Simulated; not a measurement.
**Trial structure types under relaxation**

Computed with an electronic-structure code, DFT PBEsol, scalar-relativistic, plane waves, PAW. All cells share a 420 eV cutoff and Γ-centred k meshes spaced at most 0.3 Å⁻¹ (0.19 for metals, 2π included).

Each formula is placed on the named type at a guessed volume, then cell and atoms relax at zero pressure without lowering the symmetry. Keeping the type says nothing about stability against other structures or lower symmetry. Neighbours of an atom are counted within 25 % of the shortest distance of their pair. The atoms listed around a site end at a clear gap in distance instead, so their number can differ.

Mo on the samarium (9R) type (R-3m, No. 166): does the type hold?

Yes: a = 2.926 Å, c = 18.946 Å. Mo on Wyckoff site a (1 atom of the primitive cell) has 6 Mo at 2.67 Å and 6 Mo at 2.93 Å; around Mo on Wyckoff site c (2 atoms of the primitive cell) lie 12 Mo at 2.67–2.93 Å.

Mo on the dhcp type (P6_3/mmc, No. 194): does the type hold?

Yes: a = 2.745 Å, c = 9.549 Å. Mo on Wyckoff site a (2 atoms of the primitive cell) has 12 Mo at 2.74–2.87 Å; Mo on Wyckoff site d (2 atoms of the primitive cell) has 12 Mo at 2.74–2.87 Å.

Does Mo keep the alpha-boron type (R-3m, No. 166)?

No. It keeps the space group, but the neighbours change from Mo 6.5 Mo to Mo 7.5 Mo, with a = 5.316 Å, c = 26.905 Å. Mo on Wyckoff site h (6 atoms of the primitive cell) is coordinated by 7 Mo at 2.48–2.69 Å; around Mo on Wyckoff site h (6 atoms of the primitive cell) lie 8 Mo at 2.64–2.68 Å.

Mo on the alpha-mercury type (R-3m, No. 166): does the type hold?

Yes: a = 2.975 Å, c = 6.156 Å. Mo has 6 Mo at 2.68 Å and 6 Mo at 2.97 Å.

Time and hardware: 4 timed runs behind this (PBEsol cell relaxation) took 19 s to 3.3 min of wall time each, on 1 to 4 threads (processor not recorded). The program was a development build.
